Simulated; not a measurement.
An input:

```yaml
crystal:
  lattice:
    - [-2.6491269943, 2.450451384, 1.4651377758]
    - [2.450451384, -2.6491269943, 1.4651377758]
    - [3.1235167099, 3.1235167099, -1.82901252]
  atoms:
    - { symbol: Ga, position: [0.9892656099, 0.0107343901, 0.0] }
    - { symbol: Ga, position: [0.7607343901, 0.2392656099, 0.5] }
hamiltonian:
  xc: revpbe
  pseudopotentials:
    kind: paw
    paw:
      Ga: "pseudopotentials/Ga.paw"
basis:
  ecutwfc: 420
  fft_grid_basis: typed
kpoints:
  mp_grid: { grid: [15, 15, 9], shift: [0, 0, 0] }
magnetization:
  spin_polarized: false
scf:
  occupations: { method: fermi_dirac, width: 0.1 }
  lower_state_search: "off"
output:
  stress: true
```

Output

```
Engine: dft, x86_64-unknown-linux-gnu
Pseudopotentials: kind: paw
Pseudopotential: Ga, paw, valence charge 13, recommended cutoff 420 eV (normal) 
Functional definition: revPBE
  parameter kappa = 1.245
  parameter beta = 0.06672455060314922
  exchange = pbe_x(kappa = kappa, mu = beta*pi^2/3)
  correlation = pbe_c(beta = beta)
Crystal: 2 atoms, lattice volume = 44.822 Å³
Basis set: ecut = 420 eV, 877 PW (Γ)
Bands: 17, of which v1, the nominal top of the filled ones, is band 13 counted from 1 (12 counted from 0)
Symmetry: 4 space group operations
Space group: C2/c (ITA 15), of the structure as read, at distance tolerance 3.6e-5 Å
k-points: 544 of 2025
Non-local potential: Ga, projectors of the file, l = 0: 2, l = 1: 2, l = 2: 3, l = 3: 1
PAW form: soft (Blöchl's): semilocal exchange-correlation on the pseudo side does not see the compensation charge
PAW frozen core: Ga, regenerated for the run's functional, and the local potential with it (the file was generated under x = pbe(κ = 0.804, μ = 0.2195149727645171), c = pbe(β = 0.06672455060314922))
PAW one-centre angular grid: Ga, 590 points (default); XC on 64 Gauss nodes
Initial density: superposition of atomic densities (neutral atoms: chi_scale 0, normalization atom), corrected by the library's trained network
Initial wavefunctions: pseudopotential atomic-orbital guess
Functional: x = revpbe(κ = 1.245, μ = 0.2195149727645171), c = pbe(β = 0.06672455060314922)
SCF iter   1: F=—  HF=-7573.882999 eV  |F-HF|=—  |Δ(HF+E_count)|=         —  Δρ=2.84e-3  dr2=1.30e-3  ethr=1.77e-3  ⟨swp⟩=5.1  Hψ=41928  notcnv=0
SCF iter   2: F=—  HF=-7573.882199 eV  |F-HF|=—  |Δ(HF+E_count)|=   7.99e-4  Δρ=9.69e-4  dr2=3.54e-4  ethr=5.01e-6  ⟨swp⟩=2.0  Hψ=19725  notcnv=0
SCF iter   3: F=—  HF=-7573.882170 eV  |F-HF|=—  |Δ(HF+E_count)|=   2.93e-5  Δρ=7.47e-4  dr2=1.71e-4  ethr=1.36e-6  ⟨swp⟩=2.0  Hψ=14473  notcnv=0
SCF iter   4: F=—  HF=-7573.882186 eV  |F-HF|=—  |Δ(HF+E_count)|=   1.54e-5  Δρ=3.25e-4  dr2=3.61e-5  ethr=6.57e-7  ⟨swp⟩=1.0  Hψ=9241  notcnv=0
SCF iter   5: F=—  HF=-7573.882190 eV  |F-HF|=—  |Δ(HF+E_count)|=   3.97e-6  Δρ=6.88e-5  dr2=1.78e-6  ethr=1.39e-7  ⟨swp⟩=1.8  Hψ=10624  notcnv=0
SCF iter   6: F=-7573.882190 eV  HF=-7573.882190 eV  |F-HF|=7.12e-9  |Δ(HF+E_count)|=   2.14e-7  Δρ=8.64e-6  dr2=3.85e-8  ethr=3.85e-10  ⟨swp⟩=3.0  Hψ=36934  notcnv=0
SCF 1 converged in 6 iterations: F = -7573.882190 eV  dr2 = 3.85e-8
SCF converged after 6 iterations
Free energy (F): -7573.882190 eV
Harris-Foulkes:  -7573.882190 eV  (|F-HF|=7.12e-9)
Internal energy: -7573.853852 eV  (E = F + TS)
E sigma→0 (E₀):  -7573.868021 eV
Entropy (-TS):   -0.028338 eV (-14.169 meV/atom)
Fermi energy:    7.610189 eV
--- Per-component energies (eV) ---
  E_band       = -121.415449
  E_kinetic    = 226.307856
  E_local      = -3847.505410  (includes V_loc(G=0)·N_el)
  E_nonlocal   = 843.822220
  E_hartree    = 1789.591779
  E_xc         = -137.241172
  E_vxc        = -113.739570  (∫ρ·V_xc dr)
  E_paw        = -3978.748647  (= ΣΔE_a)
  E_vpaw       = -809.482962  (= ΣTr[D̂ρ^β])
  E_aug_tail   = -0.000223  (compensation charges beyond the density's cutoff)
  E_ewald      = -2469.901517
  E_core_change = -0.178738  (= ΣΔE_core)
  E_smearing   = -0.028338  (= −TS)
  E_closure    = -0.000000  (closes the sum)
  Σ components = -7573.882190   (vs F -7573.882190, Δ=0.00e0)
--- Stress (GPa, compression-positive) ---
       -3.407687       0.227342      -0.089360
        0.227342      -3.407687      -0.089360
       -0.089360      -0.089360      -3.831761
  P = ⅓ Tr σ = -3.5490 GPa (-35.490 kbar)
```

Run time: the revPBE equation of state behind this (2 atoms in its input) needed 7.7 s on 2 threads of Intel Xeon 6975P-C (Granite Rapids). The host was shared with other jobs. The program was a development build.
